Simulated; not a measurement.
All numbers below come from DFT PBE, scalar-relativistic, plane waves, PAW, and for the lanthanide a 4f-in-core norm-conserving potential. Settings: cutoff 630 eV, Γ-centred meshes spaced at most about 0.3 Å⁻¹, and about 0.25 Å⁻¹ or finer for metals (2π included), Gaussian smearing. No spin polarisation.

All energies are static (0 K, no zero-point motion).

Two relaxed structures of DyBi:

A.

```cif
data_structure
_symmetry_space_group_name_H-M 'Pm-3m'
_symmetry_Int_Tables_number 221
_cell_length_a 3.8822
_cell_length_b 3.8822
_cell_length_c 3.8822
_cell_angle_alpha 90.000
_cell_angle_beta 90.000
_cell_angle_gamma 90.000
_cell_volume 58.51
loop_
_atom_site_label
_atom_site_type_symbol
_atom_site_symmetry_multiplicity
_atom_site_Wyckoff_symbol
_atom_site_fract_x
_atom_site_fract_y
_atom_site_fract_z
_atom_site_occupancy
Dy1 Dy 1 a 0.00000 0.00000 0.00000 1
Bi1 Bi 1 b 0.50000 0.50000 0.50000 1
```

B.

```cif
data_structure
_symmetry_space_group_name_H-M 'Fm-3m'
_symmetry_Int_Tables_number 225
_cell_length_a 6.3207
_cell_length_b 6.3207
_cell_length_c 6.3207
_cell_angle_alpha 90.000
_cell_angle_beta 90.000
_cell_angle_gamma 90.000
_cell_volume 252.52
loop_
_atom_site_label
_atom_site_type_symbol
_atom_site_symmetry_multiplicity
_atom_site_Wyckoff_symbol
_atom_site_fract_x
_atom_site_fract_y
_atom_site_fract_z
_atom_site_occupancy
Dy1 Dy 4 a 0.00000 0.00000 0.00000 1
Bi1 Bi 4 b 0.50000 0.00000 0.00000 1
```

Question: Which is lower in energy, and by how much?

Answer: B is lower, by 276 meV/atom. A has the caesium chloride type, space group Pm-3m (No. 221), 29.3 Å³/atom and no gap on its mesh; B has the rock salt type, space group Fm-3m (No. 225), 31.6 Å³/atom and no gap. Counting all near atoms (those within 1.25 times the shortest distance at each site; a plus sign parts nearer from farther groups), A has Dy 8+6, Bi 8+6 and B has Dy 6, Bi 6. The lower one is the more open, so pressure narrows the difference. In A, Dy has 8 Bi at 3.36 Å and 6 Dy at 3.88 Å; around Bi lie 8 Dy at 3.36 Å and 6 Bi at 3.88 Å. In B, Dy is surrounded by 6 Bi at 3.16 Å; Bi has 6 Dy at 3.16 Å. Origin: A, invented; B, reached from a Materials Project cell, among other starts. Shaken at random and relaxed again, B came back. Checks on B: no imaginary mode at Γ (other wave vectors untested).

These runs have no spin–orbit coupling, which can matter for Bi. Cells without such a test can be saddle points.

The lanthanide is trivalent by construction, without f bands, f moments or other valences.
